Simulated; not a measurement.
**AlGaAsN: zone-centre modes**

The calculation used an electronic-structure code, DFT PBE, scalar-relativistic, plane waves, PAW. Cutoff 420 eV, 12×12×8 k-points (Γ-centred), Fermi-Dirac smearing of 0.15 eV. No spin polarisation. Phonons by linear response, acoustic sum rule imposed.

The cell, relaxed at this level:
```
CELL_PARAMETERS angstrom
3.66913 0.00000 0.00000
0.00000 3.52867 0.00000
0.00000 0.00000 5.11425
ATOMIC_POSITIONS crystal
Al 0.50000 0.50000 0.56315
Ga 0.00000 0.00000 0.94186
As 0.00000 0.50000 0.25782
N 0.50000 0.00000 0.73717
```

The cell was built by swapping an element in a database structure (itself possibly hypothetical) and relaxing; it need not be the stable form of this composition. In a metal, frequencies and elastic constants depend on the k mesh and the smearing, soft modes and shear constants most.

(1) Is this structure stable against zone-centre distortions?

(2) List the optical modes at Γ (i marks imaginary ones).

Results:

(1) Yes, at Γ: no optical mode is imaginary. Strains and other wave vectors aren't tested by this run.

(2)
| frequency (cm⁻¹) | degeneracy |
| --- | --- |
| 114 | 1 |
| 150 | 1 |
| 241 | 1 |
| 263 | 1 |
| 330 | 1 |
| 340 | 1 |
| 397 | 1 |
| 464 | 1 |
| 547 | 1 |

Cost: 1 run of about 8.3 core-minutes, on Intel Xeon Platinum 8375C (Ice Lake) (shared hosts).